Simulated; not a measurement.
A generator proposed this cell of HfNbF3.

```cif
data_structure
_symmetry_space_group_name_H-M 'P 1'
_symmetry_Int_Tables_number 1
_cell_length_a 4.1295
_cell_length_b 4.1295
_cell_length_c 5.0491
_cell_angle_alpha 90.000
_cell_angle_beta 90.000
_cell_angle_gamma 120.000
_cell_volume 74.57
loop_
_atom_site_label
_atom_site_type_symbol
_atom_site_fract_x
_atom_site_fract_y
_atom_site_fract_z
_atom_site_occupancy
Hf1 Hf 0.00000 0.00000 0.50000 1
Nb1 Nb 0.00000 0.00000 0.00000 1
F1 F 0.50000 0.00000 0.00000 1
F2 F 0.00000 0.50000 0.00000 1
F3 F 0.50000 0.50000 0.00000 1
```

Level of theory: DFT PBE, scalar-relativistic, plane waves, PAW. Settings: cutoff 420 eV, Γ-centred mesh 6×6×4 on the computed 5-atom cell, Gaussian smearing of 0.10 eV; no spin polarisation.

Energies over the elements count from the elements' standard structures at the same level (F₂ as a molecule), with no fitted energy shifts.

Question: Estimate its pressure, forces and energy as it stands.

Answer: The pressure is 24.0 GPa (the mean over three directions, positive in compression), the largest force is 0.00 eV/Å (symmetry fixes the atoms), and the energy is −0.58 eV/atom against the elements. The shortest distance is 2.06 Å.

Question: How much does it gain on relaxing, and where does it end?

Answer: Relaxing gains about 0.22 eV/atom (the start's value is from the coarse mesh, so the gain is rough) in 15 ionic steps and ends at −0.80 eV/atom on the finer mesh. The symmetry stays P6/mmm (No. 191). The volume per atom grows by 23.7 %, from 14.9 to 18.4 Å³. The shortest distance goes from 2.06 Å (Nb–F and F–F) to 2.19 Å (Nb–F and F–F). Conventional cell: a = 4.379 Å, c = 5.551 Å. Around Hf lie 2 Nb at 2.78 Å; around Nb lie 6 F at 2.19 Å and 2 Hf at 2.78 Å; F is surrounded by 2 Nb at 2.19 Å and 4 F at 2.19 Å.

The last run used a 12×12×8 mesh (in the run's order of axes) for its 5-atom cell and Gaussian smearing of 0.10 eV. Spin–orbit coupling, which can matter for Hf, is left out. The cell is a metal run without spin; a magnetic state may lie lower. The relaxation can't lower the symmetry of the start. Symmetry constrained the relaxation, so the result can be a saddle point. Another cell of HfNbF3 relaxed alike, in Amm2, lies 1.28 eV/atom lower, so this cell isn't the stable form at this level.

Wall times with 5 atoms in the input, where recorded: PBE single point (2 runs), 8.4 to 20 s each; PBE cell relaxation (3 runs), 80 s to 7.6 min each. They ran on one thread of Intel Xeon at 2.5 GHz (Skylake/Cascade Lake). Launch command: `dft run input.yaml --threads 1 --pin off --max-ram 2560MiB --backend cpu --events-out ev --progress --plain --runs-dir out`. The times give a sense of scale, and aren't a controlled comparison. The hosts were shared, and the program was a development build.
